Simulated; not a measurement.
Computed with an electronic-structure code, DFT PBE, scalar-relativistic, plane waves, PAW. Settings: cutoff 420 eV, Γ-centred meshes spaced at most about 0.3 Å⁻¹ (2π included), Gaussian smearing. No spin polarisation.

Temperature and zero-point effects are left out.

Compare these two cells of Zn₂CdSe₃, each relaxed at this level.

A. Space group Cmc2_1 (No. 36), orthorhombic, a = 12.469 Å, b = 7.204 Å, c = 6.800 Å. Around Zn lie 4 Se at 2.48–2.49 Å; Cd has 4 Se at 2.68 Å; Se on a site of symmetry 1 is surrounded by 3 Zn at 2.48–2.49 Å and 1 Cd at 2.68 Å; Se on a site of symmetry m is surrounded by 2 Zn at 2.48 Å and 2 Cd at 2.68 Å.

B. Space group I-4m2 (No. 119), tetragonal, a = 4.145 Å, c = 17.797 Å. Zn is surrounded by 4 Se at 2.49–2.50 Å; Cd has 4 Se at 2.66 Å; Se on a site of symmetry -4m2 has 4 Zn at 2.50 Å; around Se on a site of symmetry 2mm lie 2 Zn at 2.49 Å and 2 Cd at 2.66 Å.

Question: Which form is favoured at zero pressure, and by what margin per atom?

Answer: A is lower, by 5 meV/atom. A has Zn and Cd ordered on wurtzite sites, space group Cmc2_1 (No. 36), 25.4 Å³/atom and a gap of 0.92 eV on its mesh; B has Zn and Cd ordered on zinc blende sites, space group I-4m2 (No. 119), 25.5 Å³/atom and a gap of 0.82 eV. Both come from invented guesses.

Kohn–Sham gaps at this level usually fall short of measured ones. Cells relaxed within their symmetry can be saddle points.
